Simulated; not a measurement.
# Polymorphs of Al2VN3

These are results of DFT PBE, scalar-relativistic, plane waves, PAW, not measurements. Settings: cutoff 420 eV, Γ-centred meshes spaced at most about 0.3 Å⁻¹, and about 0.25 Å⁻¹ or finer for metals (2π included), Gaussian smearing. No spin polarisation.

The zero of energy is the elements' standard structures at the same level (N₂ as a molecule); no fitted shifts are applied.

Temperature and zero-point effects are left out. The comparison covers the computed candidates alone. For metals, differences of a few meV/atom aren't resolved. Kohn–Sham gaps at this level usually fall short of measured ones.

Invented guesses were relaxed alike, and ends that match in structure were merged. ΔE counts from the first row. Coordination counts N atoms around Al and V (those within 1.25 times the shortest such distance or 1.15 times the sum of covalent radii). The ends were matched against large subsets of the Crystallography Open Database and the Materials Project, so a missing match doesn't prove that a structure is unreported.

```
#                                        reached from  type and space group  atoms  Å³/atom  coordination  ΔE (meV/atom)  gap on mesh (eV)  in databases
1  a relaxed cell, shaken at random and relaxed again         R3m (No. 160)      6      8.5     Al 6, V 6              0              1.16      no match
2  a relaxed cell, shaken at random and relaxed again       P2_1/m (No. 11)     12      8.5     Al 6, V 6             55              0.00      no match
3                 Al and V ordered on rock salt sites       P-3m1 (No. 164)      6      8.5     Al 6, V 6             63              0.00      no match
4          Al and V ordered on tungsten carbide sites       P-6m2 (No. 187)      6      8.8     Al 6, V 6            382              0.13      no match
```

The lowest: Space group R3m (No. 160), trigonal, a = 2.837 Å, c = 21.929 Å. Al on its first site is surrounded by 6 N at 2.00–2.04 Å and 1 V at 2.52 Å; Al on its second site is surrounded by 6 N at 1.99–2.04 Å, 9 Al at 2.84–2.87 Å and 3 V at 2.93 Å; around V lie 6 N at 2.09–2.10 Å, 1 Al at 2.52 Å, 6 V at 2.84 Å and 3 Al at 2.93 Å; around N on its first site lie 3 Al at 2.04 Å and 3 V at 2.09 Å; N on its second site is surrounded by 3 Al at 1.99 Å and 3 V at 2.10 Å; 1 more site not described. Its energy over the elements is −1.138 eV/atom. A negative formation energy is needed for stability but isn't enough: competing phases decide. An observed structure of this formula, if there is one, may be missing.

```
CELL_PARAMETERS angstrom
1.41844 0.81894 7.30951
-1.41844 0.81894 7.30951
0.00000 -1.63788 7.30951
ATOMIC_POSITIONS crystal
Al 0.49675 0.49675 0.49675
Al 0.05615 0.05615 0.05615
V 0.61184 0.61184 0.61184
N 0.21908 0.21908 0.21908
N 0.33821 0.33821 0.33821
N 0.77790 0.77790 0.77790
```

The second: Space group P2_1/m (No. 11), monoclinic, a = 4.965 Å, b = 2.849 Å, c = 7.246 Å, β = 90.7°. Al on its first site is surrounded by 6 N at 2.00–2.04 Å, 9 Al at 2.83–2.89 Å and 3 V at 2.90–2.92 Å; Al on its second site has 6 N at 1.98–2.04 Å, 9 Al at 2.83–2.92 Å and 3 V at 2.97–3.00 Å; V is surrounded by 5 N at 2.04–2.11 Å, 1 N at 2.24 Å, 2 V at 2.61 Å, 2 V at 2.85 Å and 6 Al at 2.90–3.00 Å; around N on its first site lie 3 Al at 1.98–2.00 Å and 3 V at 2.04–2.07 Å; 2 more sites not described. Counting N atoms around Al and V, the first and the second both have Al 6, V 6. Shaken at random and relaxed again, row 3 falls into row 2, 8 meV/atom lower, so it is a saddle point or a shallow minimum. Shaken at random and relaxed again, row 4 falls into row 1, 0.38 eV/atom lower, so it is a saddle point or a shallow minimum. Cells without such a test can be saddle points. Some types were kept out of the candidates beforehand, so the set may lack a known form.
